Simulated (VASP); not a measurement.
RhO2:

```
CELL_PARAMETERS angstrom
0.00000 2.39676 2.39676
2.39676 0.00000 2.39676
2.39676 2.39676 0.00000
ATOMIC_POSITIONS crystal
Rh 0.00000 0.00000 0.00000
O 0.25000 0.25000 0.25000
O 0.75000 0.75000 0.75000
```

The cell comes from a database or a generator and needn't be the stable form of this composition.

- Program: VASP 6.6.1
- Task: relaxation of cell and atoms
- Functional: revPBE
- Potentials or basis: VASP PAW PBE potentials, release 64 (Rh_pv, O)
- Cutoff: 600 eV
- k mesh: 10 × 10 × 10
- Occupations: fermi-dirac, width 0.05 eV
- Spin: no spin polarisation

At the start: pressure 25.7 GPa; volume 9.18 Å³/atom.

Question: How do energy, volume and symmetry change on relaxing?

Answer: Over 4 steps the energy falls by 62.7 meV/atom and the volume is 10.03 Å³/atom (+9.3 %); space group Fm-3m (No. 225, to 0.05 Å).

Step by step:
```tsv
step	energy change (eV)	largest force (eV/Å)	pressure (GPa)	volume (Å³)
1	0.0000	0.0000	25.75	27.54
2	0.0838	0.0000	-20.68	33.84
3	-0.1880	0.0000	-0.54	30.16
4	-0.1881	0.0000	-0.08	30.10
```

Final structure:
```
CELL_PARAMETERS angstrom
0.00000 2.46890 2.46890
2.46890 0.00000 2.46890
2.46890 2.46890 0.00000
ATOMIC_POSITIONS crystal
Rh 0.00000 0.00000 0.00000
O 0.25000 0.25000 0.25000
O 0.75000 0.75000 0.75000
```

Caveat: the PAW data sets were made with another functional, which shifts forces and pressure a little; an odd number of electrons without spin polarisation forces a metal; a magnetic or distorted state may lie lower.

Timing: the revPBE cell relaxation behind this (3 atoms in its input) took 50 s of wall time on one MPI rank of Intel Xeon 6975P-C (Granite Rapids). Command: `mpirun -np 1 vasp_std > vasp.out`. The host was shared, so the time is rough.
